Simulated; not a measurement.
input.yaml

```yaml
crystal:
  lattice:
    - [0.0, 2.8859759944, 2.8859759944]
    - [2.8859759944, 0.0, 2.8859759944]
    - [2.8859759944, 2.8859759944, 0.0]
  atoms:
    - { symbol: Ge, position: [0.5, 0.5, 0.5] }
    - { symbol: Ge, position: [0.75, 0.75, 0.75] }
hamiltonian:
  xc: pbe
  pseudopotentials:
    kind: paw_fr
    paw:
      Ge: "pseudopotentials/Ge.paw"
basis:
  ecutwfc: 420
  fft_grid_basis: typed
kpoints:
  mp_grid: { grid: [7, 7, 7], shift: [0, 0, 0] }
magnetization:
  noncollinear: true
  spin_orbit: true
scf:
  occupations: { method: fermi_dirac, width: 0.05 }
```

Terminal output

```
Engine: dft, x86_64-unknown-linux-gnu
Pseudopotentials: kind: paw_fr
Pseudopotential: Ge, paw_fr, valence charge 14, recommended cutoff 420 eV (normal) 
Functional definition: PBE
  parameter kappa = 0.804
  parameter beta = 0.06672455060314922
  exchange = pbe_x(kappa = kappa, mu = beta*pi^2/3)
  correlation = pbe_c(beta = beta)
non-collinear run that drives no moment, with spin-orbit: no starting moment large enough to seed its density (crystal.atoms[].spin), no starting occupations that ask for one, no magnetisation constraint and no magnetic field, so the semilocal B_xc is pinned to zero
Crystal: 2 atoms, lattice volume = 48.074 Å³
Basis set: ecut = 420 eV, 941 PW (Γ)
Bands: 36, of which v1, the nominal top of the filled ones, is band 28 counted from 1 (27 counted from 0)
Symmetry: 48 space group operations + 48 with time reversal
Magnetic group: BNS 227.129 (UNI 1631), of the structure as read, at distance tolerance 3.6e-5 Å
k-points: 20 of 343
Projection manifold: j_resolved (fully-relativistic pseudo-atomic orbitals)
Non-local potential: Ge, projectors of the file, l = 0: 2, l = 1: 4, l = 2: 6, l = 3: 2
PAW form: soft (Blöchl's): semilocal exchange-correlation on the pseudo side does not see the compensation charge
PAW one-centre angular grid: Ge, 590 points (default); XC on 64 Gauss nodes
Initial density: superposition of atomic densities (chi_scale 0.1, normalization cell)
Initial wavefunctions: pseudopotential atomic-orbital guess
Functional: x = pbe(κ = 0.804, μ = 0.2195149727645171), c = pbe(β = 0.06672455060314922)
SCF iter   1: F=—  HF=-8590.184211 eV  |F-HF|=—  |Δ(HF+E_count)|=         —  Δρ=3.19e-2  dr2=4.15e-1  dr2_m=0.00e0 (ungated)  ethr=3.10e-3  |M|=0.00e0 ∫|m|=0.00e0 μB  |m|>n=0.0e0 m-floor=0.0e0 τ_xc=0.0e0  β_m=0.30  ⟨swp⟩=7.0  Hψ=1700  notcnv=0
SCF iter   2: F=—  HF=-8590.158898 eV  |F-HF|=—  |Δ(HF+E_count)|=   2.53e-2  Δρ=2.20e-2  dr2=1.89e-1  dr2_m=0.00e0 (ungated)  ethr=1.48e-3  |M|=0.00e0 ∫|m|=0.00e0 μB  |m|>n=0.0e0 m-floor=0.0e0 τ_xc=0.0e0  β_m=0.61  ⟨swp⟩=1.0  Hψ=440  notcnv=0  defer=8
SCF iter   3: F=—  HF=-8590.147720 eV  |F-HF|=—  |Δ(HF+E_count)|=   1.12e-2  Δρ=2.26e-3  dr2=7.10e-4  dr2_m=0.00e0 (ungated)  ethr=6.75e-4  |M|=0.00e0 ∫|m|=0.00e0 μB  |m|>n=0.0e0 m-floor=0.0e0 τ_xc=0.0e0  β_m=0.75  ⟨swp⟩=2.8  Hψ=458  notcnv=0  defer=46
SCF iter   4: F=—  HF=-8590.147774 eV  |F-HF|=—  |Δ(HF+E_count)|=   5.42e-5  Δρ=5.68e-4  dr2=1.26e-4  dr2_m=0.00e0 (ungated)  ethr=2.53e-6  |M|=0.00e0 ∫|m|=0.00e0 μB  |m|>n=0.0e0 m-floor=0.0e0 τ_xc=0.0e0  β_m=0.64  ⟨swp⟩=2.0  Hψ=614  notcnv=0  defer=52
SCF iter   5: F=—  HF=-8590.147571 eV  |F-HF|=—  |Δ(HF+E_count)|=   2.04e-4  Δρ=1.13e-4  dr2=3.65e-6  dr2_m=0.00e0 (ungated)  ethr=4.50e-7  |M|=0.00e0 ∫|m|=0.00e0 μB  |m|>n=0.0e0 m-floor=0.0e0 τ_xc=0.0e0  β_m=0.77  ⟨swp⟩=2.0  Hψ=614  notcnv=0  defer=52
SCF iter   6: F=—  HF=-8590.147576 eV  |F-HF|=—  |Δ(HF+E_count)|=   4.97e-6  Δρ=2.80e-5  dr2=2.12e-7  dr2_m=0.00e0 (ungated)  ethr=1.30e-8  |M|=0.00e0 ∫|m|=0.00e0 μB  |m|>n=0.0e0 m-floor=0.0e0 τ_xc=0.0e0  β_m=0.88  ⟨swp⟩=2.0  Hψ=616  notcnv=0  defer=52
SCF iter   7: F=-8590.147576 eV  HF=-8590.147576 eV  |F-HF|=1.38e-9  |Δ(HF+E_count)|=   7.36e-8  Δρ=1.58e-6  dr2=9.16e-10  dr2_m=0.00e0 (ungated)  ethr=3.57e-10  |M|=0.00e0 ∫|m|=0.00e0 μB  |m|>n=0.0e0 m-floor=0.0e0 τ_xc=0.0e0  ⟨swp⟩=2.2  Hψ=725  notcnv=0
SCF 1 converged in 7 iterations: F = -8590.147576 eV  dr2 = 9.16e-10
SCF converged after 7 iterations
Magnetization: |M| = 0.0000 μB,  M = (+0.0000, +0.0000, +0.0000) μB
Absolute magnetization: 0.0000 μB (∫|m|)
  site 0: m = (+0.0000, +0.0000, +0.0000) μB, |m| = 0.0000 μB  (R = 1.03 Å)
  site 1: m = (+0.0000, +0.0000, +0.0000) μB, |m| = 0.0000 μB  (R = 1.03 Å)
Free energy (F): -8590.147576 eV
Harris-Foulkes:  -8590.147576 eV  (|F-HF|=1.38e-9)
Internal energy: -8590.146383 eV  (E = F + TS)
E sigma→0 (E₀):  -8590.146979 eV
Entropy (-TS):   -0.001193 eV (-0.597 meV/atom)
Fermi energy:    7.758668 eV
--- Per-component energies (eV) ---
  E_band       = -317.012443
  E_kinetic    = 221.680150
  E_local      = -5026.598798  (includes V_loc(G=0)·N_el)
  E_nonlocal   = 836.737074
  E_hartree    = 2202.480175
  E_xc         = -150.535654
  E_vxc        = -128.381061  (∫ρ·V_xc dr)
  E_paw        = -4039.909388  (= ΣΔE_a)
  E_vpaw       = -625.409114  (= ΣTr[D̂ρ^β])
  E_aug_tail   = 0.000570  (compensation charges beyond the density's cutoff)
  E_ewald      = -2634.000512
  E_smearing   = -0.001193  (= −TS)
  E_closure    = 0.000000  (closes the sum)
  Σ components = -8590.147576   (vs F -8590.147576, Δ=0.00e0)
```

Cost: the run behind this (2 atoms in its input) took 4.2 s of wall time on one thread (processor not recorded). The program was a development build.
